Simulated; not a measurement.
Theory: DFT PBE, scalar-relativistic, plane waves, PAW. Settings: cutoff 420 eV, Γ-centred meshes spaced at most about 0.3 Å⁻¹, and about 0.25 Å⁻¹ or finer for metals (2π included), Gaussian smearing. Spin is collinear in cells that carry moments; the others ran without spin or lost their moments.

Temperature and zero-point effects are left out.

Two forms of VSeS4 were relaxed alike.

A. (no moments)

```
V Se S
1.0
     4.88626    0.00000    0.00000
    -2.44313    4.23163    0.00000
     0.00000    0.00000    4.80594
V Se S
1 1 4
Direct
  0.00000 0.00000 0.00000
  0.66667 0.33333 0.00000
  0.33333 0.66667 0.00000
  0.68474 0.84237 0.50000
  0.15763 0.84237 0.50000
  0.15763 0.31526 0.50000
```

B. (parallel moments up to 0.5 μB)

```
V Se S
1.0
     2.95209    0.00000    0.00000
     0.00000    2.95209    0.00000
     0.00000    0.00000   13.65976
V Se S
1 1 4
Direct
  0.00000 0.00000 0.00000
  0.50000 0.50000 0.50000
  0.50000 0.50000 0.10235
  0.00000 0.00000 0.62712
  0.00000 0.00000 0.37288
  0.50000 0.50000 0.89765
```

Question: Which is lower in energy, and by how much?

Answer: B is lower, by 250 meV/atom. A has space group P-6m2 (No. 187), 16.6 Å³/atom and no gap on its mesh; B has space group P4/mmm (No. 123), 19.8 Å³/atom and no gap. Counting S or Se atoms around V (for each partner element, those within 1.25 times its shortest distance or 1.15 times the sum of covalent radii, where it is the nearest in units of that sum or under 1.3), A has V 12 and B has V 8. A holds S–S units of three or more atoms (shortest 2.31 Å); in B the shortest S–S distance is 2.80 Å. Their magnetic states differ too, which can make part of the margin. Even the lower one lies +0.23 eV/atom against the reference forms of the elements (uncorrected), so neither is stable at this level. In A, around V lie 9 S at 2.75–2.82 Å and 3 Se at 2.82 Å; Se is surrounded by 3 S at 2.82 Å and 3 V at 2.82 Å; S on a site of symmetry -6m2 has 3 Se at 2.82 Å, 3 V at 2.82 Å and 6 S at 2.83 Å; 1 more site not described. In B, V is surrounded by 8 S at 2.51 Å and 4 V at 2.95 Å; Se is surrounded by 8 S at 2.72 Å and 4 Se at 2.95 Å; around S on its first site lie 4 V at 2.51 Å and 5 S at 2.80–2.95 Å; 1 more site not described. Both come from invented guesses.

No dispersion correction is applied, so the spacing and binding between layers, chains or molecules are poorly described (P4/mmm), and this can change margins and order among such cells. In P-6m2 an odd number of electrons in the primitive cell allows no gap without spin; a larger cell or a magnetic state could open one. No Hubbard U is applied to the 3d shell of V. The magnetic state reached may not be the lowest. Cells relaxed within their symmetry can be saddle points. Some structure types and database cells were kept out of the candidates from the start, so a known form may be missing.
